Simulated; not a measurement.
**TeAs2: from a trial structure to a relaxed crystal**

These are results of DFT PBE, scalar-relativistic, plane waves, PAW, not measurements.

TeAs2 was placed on the CaC2 structure type (I4/mmm, No. 139), with Te in place of Ca, As in place of C, at a guessed volume.

The final relaxation ran on this input, with the default PAW datasets:

```yaml
crystal:
  lattice:
    - [-2.0123053324, 2.0123053324, 5.1655245768]
    - [2.0123053324, -2.0123053324, 5.1655245768]
    - [2.0123053324, 2.0123053324, -5.1655245768]
  atoms:
    - { symbol: Te, position: [0.0, 0.0, 0.0] }
    - { symbol: As, position: [0.6144074039, 0.6144074039, 0.0] }
    - { symbol: As, position: [0.3855925961, 0.3855925961, 0.0] }
basis:
  ecutwfc: 420
kpoints:
  mp_grid: { grid: [16, 16, 16] }
hamiltonian:
  xc: pbe
scf:
  occupations: { method: gaussian, width: 0.1 }
output:
  forces: true
  stress: true
  eigenvalues: true
relax:
  adjacent_minimum: "off"
  f_tol: 0.01
  max_steps: 80
  cell: { stress_tol: 0.05 }
```

Launched as:

```bash
dft run input.yaml --threads 1 --pin off --max-ram 2560MiB --backend cpu --events-out ev --progress --plain --runs-dir out
```

Time: 4.6 min on 1 thread of Arm Neoverse V1 (shared host), peak memory 0.83 GiB.

End of the output:

```
SCF converged after 5 iterations
Free energy (F): -16691.018569 eV
Harris-Foulkes:  -16691.018569 eV  (|F-HF|=0.00e0)
Internal energy: -16691.009712 eV  (E = F + TS)
E sigma→0 (E₀):  -16691.014141 eV
Entropy (-TS):   -0.008857 eV (-2.952 meV/atom)
Fermi energy:    9.112470 eV
--- Per-component energies (eV) ---
  E_band       = -773.768851
  E_kinetic    = 382.974525
  E_local      = -5034.548590  (includes V_loc(G=0)·N_el)
  E_nonlocal   = -1652.701070
  E_hartree    = 2851.517220
  E_xc         = -281.513666
  E_vxc        = -260.780398  (∫ρ·V_xc dr)
  E_paw        = -8330.125851  (= ΣΔE_a)
  E_vpaw       = 88.252467  (= ΣTr[D̂ρ^β])
  E_aug_tail   = -0.000165  (compensation charges beyond the density's cutoff)
  E_ewald      = -4626.612114
  E_smearing   = -0.008857  (= −TS)
  E_closure    = 0.000000  (closes the sum)
  Σ components = -16691.018569   (vs F -16691.018569, Δ=0.00e0)
--- Forces (eV/Å), atoms counted from 1 ---
  atom   1  Te     0.00000000     0.00000000     0.00000000
  atom   2  As     0.00000000     0.00000000     0.00531529
  atom   3  As     0.00000000     0.00000000    -0.00531529
  max |Σ_I F_I| component: 2.60e-18 eV/Å
--- Stress (GPa, compression-positive) ---
        0.008743       0.000000       0.000000
        0.000000       0.008743       0.000000
        0.000000       0.000000       0.000669
  P = ⅓ Tr σ = 0.0061 GPa (0.061 kbar)
--- Relaxed structure (5 steps of the walk, 5 accepted, 1 SCFs on fresh bases) ---
  F+E_penalty+E_count = -16691.01856894 eV   max|allowed force component| = 5.315e-3 eV/Å   (the final SCF, on the basis selected at the relaxed cell)
  cell:  # Å, volume = 81.0305 Å³
    - [-1.985062, 1.985062, 5.140917]
    - [1.985062, -1.985062, 5.140917]
    - [1.985062, 1.985062, -5.140917]
  atoms:
    - { symbol: Te, position: [0.000000, 0.000000, 0.000000] }
    - { symbol: As, position: [0.616876, 0.616876, 0.000000] }
    - { symbol: As, position: [0.383124, 0.383124, 0.000000] }
```

Absolute energies hang on the potentials; compare differences alone.

The result has space group I4/mmm (No. 139). Around Te lie 8 As at 3.05 Å, 2 As at 3.94 Å and 4 Te at 3.97 Å; around As lie 1 As at 2.40 Å and 4 Te at 3.05 Å.

Against the elements it lies at 0.41 eV/atom. The zero of energy is the elements' standard structures at the same level; no fitted shifts are applied.

The k mesh leaves about 4 meV/atom of noise in metals. No dispersion correction is applied, so the spacing between layers, chains or molecules is poorly fixed, and with it the volume and density. Spin–orbit coupling is left out.

Symmetry constrained the relaxation, so the result can be a saddle point.